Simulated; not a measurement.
Input

```yaml
crystal:
  lattice:
    - [2.3197799133, 0.0, 0.0]
    - [0.0, 2.3197799133, 0.0]
    - [0.0, 0.0, 3.2815629267]
  atoms:
    - { symbol: Fe, position: [1.0, 0.0, 0.0], spin: 2.5 }
    - { symbol: Fe, position: [0.5, 0.5, 0.5], spin: -2.5 }
hamiltonian:
  xc: lda
  pseudopotentials:
    kind: paw
    paw:
      Fe: "pseudopotentials/Fe.paw"
basis:
  ecutwfc: 420
  fft_grid_basis: typed
kpoints:
  mp_grid: { grid: [15, 15, 11], shift: [0, 0, 0] }
magnetization:
  spin_polarized: true
scf:
  occupations: { method: fermi_dirac, width: 0.05 }
  lower_state_search: "off"
output:
  stress: true
  write_density: true
  write_potential: true
  elf: true
  volumetric_format: npy
```

and its output:

```
Warning: the record states the generating functional pbe (its physics header spells it `PBE`), which answers neither for hamiltonian.xc's functional nor for the lda family's — results may be inconsistent (PPs are generated against a specific XC)
Engine: dft, aarch64-unknown-linux-gnu
Pseudopotentials: kind: paw
Pseudopotential: Fe, paw, valence charge 16, recommended cutoff 420 eV (normal) 
Functional definition: SPW92
  exchange = slater_x
  correlation = pw_c
Crystal: 2 atoms, lattice volume = 17.659 Å³
Basis set: ecut = 420 eV, 359 PW (Γ)
Bands: 23, of which v1, the nominal top of the filled ones, is band 16 counted from 1 (15 counted from 0)
Symmetry: 16 space group operations
Space group: P4/mmm (ITA 123), of the structure as read, at distance tolerance 2.6e-5 Å
Magnetic group: BNS 123.350 (UNI 1010), of the structure as read, at distance tolerance 2.6e-5 Å
k-points: 216 of 2475
Non-local potential: Fe, projectors of the file, l = 0: 3, l = 1: 2, l = 2: 3, l = 3: 1
PAW form: soft (Blöchl's): semilocal exchange-correlation on the pseudo side does not see the compensation charge
PAW frozen core: Fe, regenerated for the run's functional, and the local potential with it (the file was generated under x = pbe(κ = 0.804, μ = 0.2195149727645171), c = pbe(β = 0.06672455060314922))
PAW one-centre angular grid: Fe, 590 points (default); XC on 64 Gauss nodes
Initial density: superposition of atomic densities (chi_scale 0.1, normalization cell)
Starting moments: Σ|m| = 5 μB on 2 of 2 sites
Starting magnetic order: antiferromagnet; a translation exchanges its spin sublattices: spin-degenerate at every k-point
Initial wavefunctions: pseudopotential atomic-orbital guess
Functional: x = slater, c = lda
SCF iter   1: F=—  HF=-8839.849716 eV  |F-HF|=—  |Δ(HF+E_count)|=         —  Δρ=1.45e-1 (↑1.45e-1 ↓1.45e-1)  dr2=2.26e0  dr2_m=2.51e0  M=0.000 μB ∫|m|=2.829 μB  β_m=0.30  ethr=3.10e-3  ⟨swp⟩=5.3  Hψ=19459  notcnv=0  defer=22
SCF iter   2: F=—  HF=-8839.587809 eV  |F-HF|=—  |Δ(HF+E_count)|=   2.62e-1  Δρ=1.02e-1 (↑1.02e-1 ↓1.02e-1)  dr2=5.05e-1  dr2_m=1.50e0  M=0.000 μB ∫|m|=2.687 μB  β_m=0.30  ethr=3.10e-3  ⟨swp⟩=3.7  Hψ=9594  notcnv=0  defer=204
SCF iter   3: F=—  HF=-8839.523624 eV  |F-HF|=—  |Δ(HF+E_count)|=   6.42e-2  Δρ=7.66e-2 (↑7.66e-2 ↓7.66e-2)  dr2=1.08e-2  dr2_m=9.47e-1  M=0.000 μB ∫|m|=2.552 μB  β_m=0.30  ethr=1.58e-3  ⟨swp⟩=2.2  Hψ=7428  notcnv=0  defer=204
SCF iter   4: F=—  HF=-8839.584839 eV  |F-HF|=—  |Δ(HF+E_count)|=   6.12e-2  Δρ=6.58e-2 (↑6.58e-2 ↓6.58e-2)  dr2=1.70e-4  dr2_m=7.00e-1  M=0.000 μB ∫|m|=2.387 μB  β_m=0.30  ethr=3.39e-5  ⟨swp⟩=3.0  Hψ=11671  notcnv=0  defer=174
SCF iter   5: F=—  HF=-8839.650142 eV  |F-HF|=—  |Δ(HF+E_count)|=   6.53e-2  Δρ=5.66e-2 (↑5.66e-2 ↓5.66e-2)  dr2=8.10e-4  dr2_m=5.18e-1  M=0.000 μB ∫|m|=2.244 μB  β_m=0.30  ethr=5.32e-7  ⟨swp⟩=3.1  Hψ=10715  notcnv=0  defer=173
SCF iter   6: F=—  HF=-8839.696269 eV  |F-HF|=—  |Δ(HF+E_count)|=   4.61e-2  Δρ=4.92e-2 (↑4.92e-2 ↓4.92e-2)  dr2=4.66e-5  dr2_m=3.92e-1  M=0.000 μB ∫|m|=2.114 μB  β_m=0.30  ethr=5.32e-7  ⟨swp⟩=2.5  Hψ=9904  notcnv=0  defer=171
...
SCF 1 converged in 21 iterations: F = -8839.887435 eV  dr2 = 2.63e-14
SCF converged after 21 iterations
Magnetization: 0.0000 μB (16.0000 up, 16.0000 down)
Absolute magnetization: 0.0000 μB (∫|ρ↑−ρ↓|, with the PAW one-centre terms)
Spin contamination: 0.0000 ħ² per cell (⟨S²⟩ above its minimum at these occupations)
Per-site moments (μB) at R_I (Å): [(-7.969948614668019e-7, 0.9569092142362501), (7.969948614668019e-7, 0.9569092142362501)]
Free energy (F): -8839.887435 eV
Harris-Foulkes:  -8839.887435 eV  (|F-HF|=0.00e0)
Internal energy: -8839.866514 eV  (E = F + TS)
E sigma→0 (E₀):  -8839.876974 eV
Entropy (-TS):   -0.020921 eV (-10.460 meV/atom)
Fermi energy:    24.481432 eV
--- Per-component energies (eV) ---
  E_band       = -244.727998
  E_kinetic    = 723.479577
  E_local      = -3498.158606  (includes V_loc(G=0)·N_el)
  E_nonlocal   = 433.929311
  E_hartree    = 1499.842856
  E_xc         = -241.750710
  E_vxc        = -313.004264  (∫ρ·V_xc dr)
  E_paw        = -2606.716118  (= ΣΔE_a)
  E_vpaw       = -590.661020  (= ΣTr[D̂ρ^β])
  E_aug_tail   = 0.001304  (compensation charges beyond the density's cutoff)
  E_ewald      = -5151.297200
  E_core_change = 0.803071  (= ΣΔE_core)
  E_smearing   = -0.020921  (= −TS)
  E_closure    = -0.000000  (closes the sum)
  Σ components = -8839.887435   (vs F -8839.887435, Δ=0.00e0)
--- Stress (GPa, compression-positive) ---
       34.585876       0.000000       0.000000
        0.000000      34.585876       0.000000
        0.000000       0.000000      35.087869
  P = ⅓ Tr σ = 34.7532 GPa (347.532 kbar)
--- Band table (eV; the first three rows and the last of 432) ---
  k-point 0 ↑: bands = ["-62.1851", "-61.8910", "-28.9763", "-28.3944", "-28.3944", "-28.0405", "-28.0405", "-28.0404", "14.7665", "18.3910", "19.2501", "22.4318", "22.4339", "22.4339", "24.4073", "24.4097", "25.7273", "26.1064", "26.1064", "28.2006", "38.0107", "42.1649", "42.1649"]
  k-point 1 ↑: bands = ["-62.1791", "-61.8969", "-28.9589", "-28.3873", "-28.3873", "-28.0611", "-28.0477", "-28.0477", "14.9009", "18.4392", "19.3050", "22.3549", "22.4880", "22.4880", "24.3345", "24.4349", "25.6990", "25.9979", "25.9979", "27.6970", "38.6292", "42.3960", "42.3960"]
  k-point 2 ↑: bands = ["-62.1616", "-61.9142", "-28.9079", "-28.3665", "-28.3665", "-28.1211", "-28.0688", "-28.0688", "15.2952", "18.5621", "19.4672", "22.1343", "22.6491", "22.6491", "24.1275", "24.5090", "25.6170", "25.6953", "25.6953", "26.5079", "40.1631", "43.0594", "43.0594"]
  k-point 215 ↓: bands = ["-61.8921", "-61.8916", "-28.7355", "-28.7246", "-28.6578", "-28.6422", "-28.3972", "-28.3950", "19.7940", "19.7947", "20.9332", "20.9615", "21.6354", "21.6793", "24.2312", "24.2417", "26.0471", "26.0483", "33.9854", "34.6849", "35.3263", "36.2241", "38.1985"]
```

Run time: the run behind this (2 atoms in its input) took 8.3 s of wall time on 2 threads of Arm Neoverse V1. The host was shared, and the program was a development build.
